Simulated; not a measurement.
Structure: an ordered 8-atom cell of AlBSb2 on the zincblende lattice (Cm), at its r2SCAN minimum. It is monoclinic, Cm (No. 8); a = 13.296 Å, b = 4.004 Å, c = 7.127 Å, β = 99.4° in the conventional setting, 23.40 Å³ an atom. B has 4 Sb at 2.31–2.37 Å; Al has 4 Sb at 2.62–2.67 Å; B has 4 Sb at 2.29–2.38 Å; Al has 4 Sb at 2.61–2.68 Å; Sb has 2 B at 2.37 Å and 2 Al at 2.65–2.67 Å; Sb has 2 B at 2.31 Å and 2 Al at 2.62 Å; Sb has 3 B at 2.31–2.38 Å and 1 Al at 2.68 Å; Sb has 1 B at 2.29 Å and 3 Al at 2.61–2.63 Å.

```cif
data_structure
_symmetry_space_group_name_H-M 'P 1'
_symmetry_Int_Tables_number 1
_cell_length_a 6.9431
_cell_length_b 6.9431
_cell_length_c 7.1268
_cell_angle_alpha 98.985
_cell_angle_beta 98.985
_cell_angle_gamma 33.520
_cell_volume 187.19
loop_
_atom_site_label
_atom_site_type_symbol
_atom_site_fract_x
_atom_site_fract_y
_atom_site_fract_z
_atom_site_occupancy
B1 B 0.99652 0.99652 0.97901 1
Al1 Al 0.50370 0.50370 0.50158 1
B2 B 0.25499 0.25499 0.76682 1
Al2 Al 0.74614 0.74614 0.24601 1
Sb1 Sb 0.54546 0.54546 0.14773 1
Sb2 Sb 0.07865 0.07865 0.71670 1
Sb3 Sb 0.82075 0.82075 0.91926 1
Sb4 Sb 0.30380 0.30380 0.47289 1
```

The questions ask for values computed with an electronic-structure code on this geometry. No magnetic order and no zero-point or thermal motion; the cell was built from a prototype and may be hypothetical.

Given (6×6×4 mesh): The PBE gap is indirect, 0.21 eV (Γ to Y₂), below the direct gap of 0.35 eV at Γ.

Task: What does PBE+SOC give for the gap (6×6×4 mesh)?

Result: With PBE+SOC the valence top lies at Γ and the conduction bottom at Y₂, 0.14 eV higher; the smallest vertical gap, at Γ, is 0.27 eV. The gap differs by -0.07 eV from PBE's.

Task: What does HSE06 give for the gap (4×4×2 mesh)?

Result: The HSE06 gap is indirect, 0.78 eV (Γ to Y₂), below the direct gap of 0.96 eV at Γ. The gap differs by +0.57 eV from PBE's.

Task: Estimate the gap with PBE0 on 4×4×2.

Result: With PBE0 the valence top lies at Γ and the conduction bottom at Y₂, 1.43 eV higher; the smallest vertical gap, at Γ, is 1.62 eV. The gap differs by +1.22 eV from PBE's.

Task: Roughly how does the cost of the HSE06 run (4×4×2) compare with r2SCAN's (6×6×4)?

Result: About 7 times as much (12 core-minutes against 110 core-seconds, on 4 threads of Arm Neoverse V1, with other jobs on the host).

Task: What do these levels agree on?

Result: r2SCAN covers 27 % of the step from PBE to HSE06, while HSE06 needs about 7 times r2SCAN's rough cost (on a coarser mesh). Spin-orbit coupling moves the least or the direct gap by up to 0.07 eV, so it is at the margin where a tenth of an eV counts. All these functionals give a gap of the same kind, indirect.

Only the levels marked +SOC include spin-orbit coupling.

Small gaps with spin-orbit coupling can be splittings of inverted bands, not the fundamental gap; semilocal functionals often invert bands that the real crystal keeps in order.
